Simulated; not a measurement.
**Abstraction of F: BOF + C4H9 → BO + C4H9F**

Species: BOF (fluoro(oxo)borane) `O=BF`, singlet; C4H9 (1-butyl radical) `[CH2]CCC`, doublet; BO, doublet; C4H9F (1-fluorobutane) `CCCCF`, singlet. A radical takes F: the energy is the difference in strength between the B–F bond broken and the C–F bond made.

Shapes, held fixed at every level: PBE0-D4/def2-TZVP. Flexible molecules stand in one conformer, not always the lowest. Programs: an electronic-structure code. The zero-point and thermal change to 298 K, harmonic and unscaled (PBE0-D4/def2-TZVP), is +7.8 kJ/mol.

Q: Estimate ΔH(298 K) of this reaction.

A: B2PLYP/def2-TZVPP gives ΔH(298 K) = +205.7 kJ/mol; the levels span +194.6 to +209.4. The median of the levels is +204.8. No measured value is set beside it here. Spin contamination: BO (⟨S²⟩ up to 0.80). Open shells run unrestricted. Core time is wall time times threads, on shared x86 and Arm servers, and rough.

```csv
level,kind,ΔH(298 K) (kJ/mol),core time (sum over the molecules)
MP2/def2-TZVPP,perturbation theory,+197.8,–
SPW92/def2-TZVPP,LDA,+194.6,19 s
r2SCAN-D4/def2-TZVPP,meta-GGA,+204.8,63 s
B3LYP-D4/def2-TZVPP,global hybrid,+209.4,64 s
PBE0-D4/def2-TZVPP,global hybrid,+202.9,46 s
r2SCAN0-D4/def2-TZVPP,global hybrid,+209.2,77 s
B2PLYP/def2-TZVPP,double hybrid,+205.7,80 s
```

Run times: 32 timed runs behind this (inputs of 2 to 14 atoms) needed 0.51 s to 5.5 min of wall time each (median 3 s), on 2 to 4 threads of AMD EPYC 7R13 or Arm Neoverse V1 (where recorded). Some hosts were shared with other jobs. The program was a development build.
